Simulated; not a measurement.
## Guessed and relaxed cells of YTaP2

The guess for YTaP2 was made by a generator: ordered mixture on the cation sites of wurtzite (P3m1, No. 156) (occupants of the shared sites, in ratio, Ta: 1, Y: 1). Lengths were set from tabulated atomic sizes, so they are only a guess.

start.cif

```cif
data_structure
_symmetry_space_group_name_H-M 'P3m1'
_symmetry_Int_Tables_number 156
_cell_length_a 4.2398
_cell_length_b 4.2398
_cell_length_c 6.9236
_cell_angle_alpha 90.000
_cell_angle_beta 90.000
_cell_angle_gamma 120.000
_cell_volume 107.78
loop_
_atom_site_label
_atom_site_type_symbol
_atom_site_symmetry_multiplicity
_atom_site_Wyckoff_symbol
_atom_site_fract_x
_atom_site_fract_y
_atom_site_fract_z
_atom_site_occupancy
Y1 Y 1 a 0.00000 0.00000 0.50000 1
Ta1 Ta 1 c 0.66667 0.33333 0.00000 1
P1 P 1 c 0.66667 0.33333 0.37500 1
P2 P 1 a 0.00000 0.00000 0.87500 1
```

Computed with DFT PBE, scalar-relativistic, plane waves, PAW. Cutoff 420 eV, Gaussian smearing, Γ-centred meshes. Cell and atoms relax first on a coarse mesh and then on a finer one. In between, the cell is made exact in the group found at 0.06 Å. In metals the finer mesh still leaves noise of several meV/atom or more. The steps can't lower the symmetry of their start. No spin polarisation.

end.cif

```cif
data_structure
_symmetry_space_group_name_H-M 'P-6m2'
_symmetry_Int_Tables_number 187
_cell_length_a 4.4866
_cell_length_b 4.4866
_cell_length_c 5.2111
_cell_angle_alpha 90.000
_cell_angle_beta 90.000
_cell_angle_gamma 120.000
_cell_volume 90.84
loop_
_atom_site_label
_atom_site_type_symbol
_atom_site_symmetry_multiplicity
_atom_site_Wyckoff_symbol
_atom_site_fract_x
_atom_site_fract_y
_atom_site_fract_z
_atom_site_occupancy
Y1 Y 1 e 0.66667 0.33333 0.00000 1
Ta1 Ta 1 d 0.33333 0.66667 0.50000 1
P1 P 1 c 0.33333 0.66667 0.00000 1
P2 P 1 f 0.66667 0.33333 0.50000 1
```

The symmetry goes from P3m1 (No. 156) to P-6m2 (No. 187). The volume per atom shrinks by 15.7 %, from 26.9 to 22.7 Å³. The shortest distance goes from 2.60 Å (Ta–P and Y–P) to 2.59 Å (Ta–P and Y–P). The energy falls by about 0.48 eV/atom (the start's value is from the coarse mesh). The end is written in a standard setting, so origin, axes and order of atoms can differ from the start's.

```
Volume per atom                             : 22.71 Å³
Density                                     : 6.07 g/cm³
Energy over the elements                    : −0.76 eV/atom
Gap on the 12×12×10 mesh of the 4-atom cell : 0 eV (a metal)
```

Formation energies are uncorrected and refer to the elements' standard structures at the same level. The references include black phosphorus.

The last run used Gaussian smearing of 0.10 eV. These runs have no spin–orbit coupling, which can matter for Ta. The reference form of P is held partly by dispersion forces, which this level lacks. Symmetry constrained the relaxation, so the result can be a saddle point. In all, the 3 runs took 2.7 min on 1 thread of Arm Neoverse V2, on a shared host. Another cell of YTaP2 relaxed alike, in Pmma, lies 164 meV/atom lower, so this cell isn't the stable form at this level.
